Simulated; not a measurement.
Input and output of a band-structure calculation on Ga2BiSb, ordered on the zincblende lattice (I-42d) with 8 atoms a cell (a plane-wave code, PBE). The geometry is the r2SCAN minimum.

Input file:
```yaml
crystal:
  lattice:
    - [-3.1215109977, 3.1215109977, 6.2372249295]
    - [3.1215109977, -3.1215109977, 6.2372249295]
    - [3.1215109977, 3.1215109977, -6.2372249295]
  atoms:
    - { symbol: Sb, position: [0.0, 0.0, 0.0] }
    - { symbol: Ga, position: [0.625, 0.6354035115, 0.5104035115] }
    - { symbol: Sb, position: [0.25, 0.75, 0.5] }
    - { symbol: Ga, position: [0.8854035115, 0.375, 0.0104035115] }
    - { symbol: Bi, position: [0.5, 0.5, 0.0] }
    - { symbol: Ga, position: [0.125, 0.1145964885, 0.4895964885] }
    - { symbol: Bi, position: [0.75, 0.25, 0.5] }
    - { symbol: Ga, position: [0.3645964885, 0.875, -0.0104035115] }
kpoints:
  mp_grid: { grid: [6, 6, 6] }
  band_path:
    path:
      - [[0.0, 0.0, 0.0], [4.165474288835e-18, -4.165474288835e-18, 0.5], [0.25, 0.25, 0.25], [-3.258365252609e-18, 0.5, 3.258365252609e-18], [0.0, 0.0, 0.0], [0.5, 0.5, -0.5], [0.3126162327792, 0.6873837672208, -0.3126162327792]]
      - [[-0.3126162327792, 0.3126162327792, 0.3126162327792], [0.0, 0.0, 0.0]]
      - [[4.165474288835e-18, -4.165474288835e-18, 0.5], [-0.1252324655585, 0.1252324655585, 0.5]]
      - [[0.5, 0.5, -0.1252324655585], [0.5, 0.5, -0.5]]
    npoints: 10
hamiltonian:
  xc: pbe
scf:
  occupations: { method: fermi_dirac, width: 0.02 }
  n_extra_bands: 6
output:
  forces: true
  stress: true
  eigenvalues: true
```

Run as `dft run input.yaml --threads 2 --pin off --max-ram 29491MiB --backend cpu --events-out ev --progress --plain --runs-dir out`.

Task: What wall time did it need on 2 threads of AMD EPYC 7R13 Processor (Zen 3) (shared host), and how much host memory at the peak?

Result: About 44 s, with a peak of 1.2 GiB.

The output, standing remarks left out:
```
scf.n_extra_bands = 6 over 56 filled bands (N_el = 112.0): the run solves 62 bands
Functional definition: PBE
Crystal: 8 atoms, lattice volume = 243.098 Å³
Basis set: ecut = 420 eV, 4757 PW (Γ)
Symmetry: 8 space group operations
Space group: I-42d (ITA 122)
k-points: 30 of 216 (time reversal used)
SCF converged after 7 iterations
Free energy (F): -52894.700057 eV
Internal energy: -52894.699294 eV  (E = F + TS)
E sigma→0 (E₀):  -52894.699675 eV
Entropy (-TS):   -0.000762 eV (-0.095 meV/atom)
Fermi energy:    7.634034 eV
--- Per-component energies (eV) ---
  E_band       = -934.422623
  E_kinetic    = 1482.529251
  E_local      = -15667.636897
  E_nonlocal   = 3537.707366
  E_hartree    = 6813.047838
  E_xc         = -853.427674
  E_vxc        = -709.939953
  E_paw        = -38431.295723
  E_vpaw       = -3203.156364
  E_ewald      = -9775.622110
  E_smearing   = -0.000762
--- Forces (eV/Å), atoms counted from 1 ---
  atom   1  Sb      0.00000      0.00000      0.00000
  atom   2  Ga      0.01144      0.00000      0.00000
  atom   3  Sb      0.00000      0.00000      0.00000
  atom   4  Ga      0.00000      0.01144      0.00000
  atom   5  Bi      0.00000      0.00000      0.00000
  atom   6  Ga    -0.01144      0.00000      0.00000
  atom   7  Bi      0.00000      0.00000      0.00000
  atom   8  Ga      0.00000    -0.01144      0.00000
--- Stress (GPa, compression-positive) ---
        1.870539       0.000000       0.000000
        0.000000       1.870539       0.000000
        0.000000       0.000000       1.872942
  P = ⅓ Tr σ = 1.8713 GPa (18.713 kbar)
```

Levels along the path, in eV from the valence top (v1 is the last filled band, c1 the first empty one):
```
point  distance (1/Å)     v2     v1     c1     c2
    Γ            0.00   0.00   0.00   0.01   0.89
    ·            0.36  -1.29  -0.29   1.17   1.27
    X            0.71  -1.03  -1.03  -0.03  -0.03
    ·            0.84  -1.13  -1.13   0.41   0.41
    P            0.96  -1.14  -1.14   0.89   0.89
    ·            1.22  -1.38  -1.34   1.18   1.42
    N            1.47  -1.39  -1.14   1.95   2.09
    ·            1.75  -0.86  -0.42   1.21   1.66
    Γ            2.03   0.00   0.00   0.01   0.89
    ·            2.28  -0.66  -0.66   0.83   1.35
    M            2.53  -1.57  -1.57   0.90   0.90
    ·            2.72  -1.40  -1.37   0.84   1.41
    S            2.91  -1.10  -1.07   0.98   1.82
   S₀            2.91  -1.10  -1.07   0.98   1.82
    ·            3.16  -1.15  -1.08   1.48   1.88
    ·            3.48  -0.05  -0.04   0.21   0.96
    Γ            3.54   0.00   0.00   0.01   0.89
    X            3.54  -1.03  -1.03  -0.03  -0.03
    ·            3.59  -1.08  -1.08   0.04   0.04
    ·            3.68  -1.18  -1.18   0.34   0.34
    R            3.72  -1.20  -1.20   0.50   0.50
    G            3.72  -1.20  -1.20   0.50   0.50
    ·            3.82  -1.31  -1.31   1.00   1.00
    ·            4.09  -1.54  -1.54   1.08   1.08
    M            4.25  -1.57  -1.57   0.90   0.90
```

PBE gives no gap: the lowest nominally empty band dips 0.03 eV below the top of the last filled one (its bottom at X, the top at Γ), so the cell is a metal or semimetal at this level. The gap is the least over the mesh and the extra points. At this geometry PBE finds +1.87 GPa, compression counted positive: its own equilibrium volume is larger.

No spin polarisation and no zero-point or thermal motion; the cell was built from a prototype and may be hypothetical.

Spin-orbit coupling is left out, which matters wherever the heavy atoms make up the band edges.
